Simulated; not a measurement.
input.yaml

```yaml
crystal:
  lattice:
    - [-2.8944614227, 2.5188377458, 1.2223811802]
    - [2.5188377458, -2.8944614227, 1.2223811802]
    - [2.1148945687, 2.1148945687, -1.9103366323]
  atoms:
    - { symbol: Co, position: [0.9886133125, 0.0113866875, 0.0] }
    - { symbol: Co, position: [0.7613866875, 0.2386133125, 0.5] }
hamiltonian:
  xc: rpbe
  pseudopotentials:
    kind: paw
    paw:
      Co: "pseudopotentials/Co.paw"
basis:
  ecutwfc: 420
  fft_grid_basis: typed
kpoints:
  mp_grid: { grid: [21, 21, 14], shift: [0, 0, 0] }
magnetization:
  spin_polarized: false
scf:
  occupations: { method: fermi_dirac, width: 0.1 }
  lower_state_search: "off"
output:
  stress: true
```

and its output:

```
Warning: 4 symmetry operations that the atoms keep within the bar at which the run's group was sought (crystal.symmetry.tolerance 1.0e-5, or twice it) were not taken beside the 4 unitary ones that the detection took (of a slab, those that keep its plane). If the more symmetric cell is meant, write the vectors of crystal.lattice to more decimals, or, with the positions in fractional coordinates, give it by lengths and angles (which lays the cell in the standard orientation, to which the deck's other Cartesian keys then refer), with the lengths that are meant to be equal typed equal, the angles likewise, and each angle that the symmetry fixes typed at its exact value (of a frozen-density pass: in the run whose state it reads). The detection then takes those 4 too, where the atoms keep them as a group. The lattice (crystal.lattice as typed, or as saved on a frozen-density pass laid at its state's geometry) misses each of them by more than the tolerance, the farthest off changing a squared length by the fraction 2.5e-5. The run does not impose them: its cell is that one, or, where this deck is also told that its lattice was moved onto its group, that cell laid onto the operations that were taken. If the cell is strained on purpose, what lies past the tolerance is rightly left out.
Engine: dft, aarch64-unknown-linux-gnu
Pseudopotentials: kind: paw
Pseudopotential: Co, paw, valence charge 17, recommended cutoff 420 eV (normal) 
Functional definition: RPBE
  parameter kappa = 0.804
  parameter beta = 0.06672455060314922
  exchange = rpbe_x(kappa = kappa, mu = beta*pi^2/3)
  correlation = pbe_c(beta = beta)
Crystal: 2 atoms, lattice volume = 24.105 Å³
Basis set: ecut = 420 eV, 457 PW (Γ)
Bands: 21, of which v1, the nominal top of the filled ones, is band 17 counted from 1 (16 counted from 0)
Symmetry: 4 space group operations
Space group: C2/c (ITA 15), of the structure as read, at distance tolerance 2.9e-5 Å
k-points: 1628 of 6174
Non-local potential: Co, projectors of the file, l = 0: 3, l = 1: 2, l = 2: 3, l = 3: 1
PAW form: soft (Blöchl's): semilocal exchange-correlation on the pseudo side does not see the compensation charge
PAW frozen core: Co, regenerated for the run's functional, and the local potential with it (the file was generated under x = pbe(κ = 0.804, μ = 0.2195149727645171), c = pbe(β = 0.06672455060314922))
PAW one-centre angular grid: Co, 590 points (default); XC on 64 Gauss nodes
Initial density: superposition of atomic densities (neutral atoms: chi_scale 0, normalization atom), corrected by the library's trained network
Initial wavefunctions: pseudopotential atomic-orbital guess
Functional: x = rpbe, c = pbe(β = 0.06672455060314922)
SCF iter   1: F=—  HF=-10261.150512 eV  |F-HF|=—  |Δ(HF+E_count)|=         —  Δρ=9.92e-3  dr2=8.16e-3  ethr=1.77e-3  ⟨swp⟩=4.2  Hψ=125097  notcnv=0
SCF iter   2: F=—  HF=-10261.150108 eV  |F-HF|=—  |Δ(HF+E_count)|=   4.03e-4  Δρ=3.43e-3  dr2=1.07e-3  ethr=2.40e-5  ⟨swp⟩=2.3  Hψ=75265  notcnv=0
SCF iter   3: F=—  HF=-10261.150307 eV  |F-HF|=—  |Δ(HF+E_count)|=   1.98e-4  Δρ=9.32e-4  dr2=5.31e-5  ethr=3.16e-6  ⟨swp⟩=2.4  Hψ=47684  notcnv=0
SCF iter   4: F=—  HF=-10261.150341 eV  |F-HF|=—  |Δ(HF+E_count)|=   3.43e-5  Δρ=2.92e-4  dr2=8.84e-6  ethr=1.56e-7  ⟨swp⟩=2.2  Hψ=51311  notcnv=0
SCF iter   5: F=—  HF=-10261.150342 eV  |F-HF|=—  |Δ(HF+E_count)|=   9.90e-7  Δρ=4.81e-5  dr2=2.50e-7  ethr=2.60e-8  ⟨swp⟩=2.0  Hψ=47668  notcnv=0
SCF iter   6: F=-10261.150342 eV  HF=-10261.150342 eV  |F-HF|=6.54e-9  |Δ(HF+E_count)|=   1.06e-7  Δρ=2.16e-5  dr2=5.10e-8  ethr=2.94e-10  ⟨swp⟩=4.2  Hψ=128701  notcnv=0
SCF 1 converged in 6 iterations: F = -10261.150342 eV  dr2 = 5.10e-8
SCF converged after 6 iterations
Free energy (F): -10261.150342 eV
Harris-Foulkes:  -10261.150342 eV  (|F-HF|=6.54e-9)
Internal energy: -10260.971899 eV  (E = F + TS)
E sigma→0 (E₀):  -10261.061121 eV
Entropy (-TS):   -0.178443 eV (-89.221 meV/atom)
Fermi energy:    16.397764 eV
--- Per-component energies (eV) ---
  E_band       = -557.906498
  E_kinetic    = 904.893741
  E_local      = -6069.569836  (includes V_loc(G=0)·N_el)
  E_nonlocal   = 907.159006
  E_hartree    = 2542.151438
  E_xc         = -316.753110
  E_vxc        = -407.975027  (∫ρ·V_xc dr)
  E_paw        = -3039.799020  (= ΣΔE_a)
  E_vpaw       = -976.732213  (= ΣTr[D̂ρ^β])
  E_aug_tail   = 0.000184  (compensation charges beyond the density's cutoff)
  E_ewald      = -5188.961662
  E_core_change = -0.092639  (= ΣΔE_core)
  E_smearing   = -0.178443  (= −TS)
  E_closure    = -0.000000  (closes the sum)
  Σ components = -10261.150342   (vs F -10261.150342, Δ=0.00e0)
--- Stress (GPa, compression-positive) ---
      -13.969613       0.102905      -0.262580
        0.102905     -13.969613      -0.262580
       -0.262580      -0.262580     -12.249402
  P = ⅓ Tr σ = -13.3962 GPa (-133.962 kbar)
```

Command:

```sh
dft run input.yaml --threads 2 --pin off --max-ram 5120MiB --backend cpu --events-out ev --progress --plain --runs-dir out
```

On 2 threads of Arm Neoverse V2 (shared host) this took about 18 s of wall time and 36 s of CPU time.
